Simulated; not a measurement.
## PaTe (rocksalt structure)

Computed with an electronic-structure code (plane waves, PAW, 420 eV cutoff): PBE+U (U_eff = 3 eV on Pa 5f), scalar-relativistic, collinear spin, Γ-centred 8×8×8 mesh, 0.05 eV Gaussian smearing; PAW files: the program's generated set soft_2.

```
Pa Te
1.0
     0.00000    3.18923    3.18923
     3.18923    0.00000    3.18923
     3.18923    3.18923    0.00000
Pa Te
1 1
Cartesian
  3.1892 3.1892 3.1892
  0.0000 0.0000 0.0000
```

The cell was built from a prototype; rock salt is the usual structure of such lanthanide and actinide compounds.

Magnetic state: ferromagnetic, site spin moments Pa 1.67 μB.

The geometry was relaxed with PBE+U and stays fixed; the gap of the first row includes a band path, the others are on their meshes. A negative pressure means that the level wants a smaller cell.

```tsv
level	k-mesh	gap (eV)	P (GPa)	largest spin moment (μB)	f electrons (Löwdin)
PBE+U (U_eff = 3 eV on Pa 5f)	8×8×8	metal	0.0	1.67	1.99
```

Q: Give the gap, the largest spin moment and the pressure for PBE+U (U_eff = 5 eV on Pa 5f) (8×8×8).

A: Gap zero (metallic), pressure 2.2 GPa, largest spin moment 1.78 μB.

Q: What do the gap, the largest spin moment and the pressure become under PBE+U (U_eff = 6 eV on Pa 5f) (8×8×8)?

A: Gap zero (metallic), pressure 3.0 GPa, largest spin moment 1.82 μB.

**Reading the ladder.**

To first order a pressure P at this geometry moves the equilibrium volume by ΔV/V ≈ P/B0, with B0 = 56 GPa from PBE+U's equation of state: PBE+U (U_eff = 5 eV on Pa 5f) 2.19/56.5 = +3.9 %, about 33.7 Å³/atom; PBE+U (U_eff = 6 eV on Pa 5f) 3.03/56.5 = +5.4 %, about 34.2 Å³/atom (from 32.44). These are estimates, not relaxations.

From U = 3 to 6 eV on Pa the pressure goes from 0.0 to 3.0 GPa, the crystal stays metallic, and the largest spin moment goes from 1.67 to 1.82 μB. A larger U localises the open shell and takes it out of the bonding, so the cell wants to grow.

No row holds spin–orbit coupling, which matters for elements this heavy.

Outside insulating oxides and halides a U of this size tends to overlocalise the f electrons and swell the cell by several per cent or more; the magnetism that it makes in a metal isn't a prediction either. No antiparallel order was tried.

With a Hubbard U or exact exchange the result depends on the state in which the open shell ends, and a lower one can't be excluded.

Pressures are a third of the stress tensor's trace.

Cost: 10 of the runs behind this (inputs of 2 atoms) took 14 to 51 s of wall time each (median 21 s), on 2 threads of Arm Neoverse V2 (where recorded). Launch command of the longest: `dft run input.yaml --threads 2 --pin off --max-ram 2662MiB --backend cpu --events-out ev --progress --plain --runs-dir out`. Some hosts were shared with other jobs. The program was a development build.
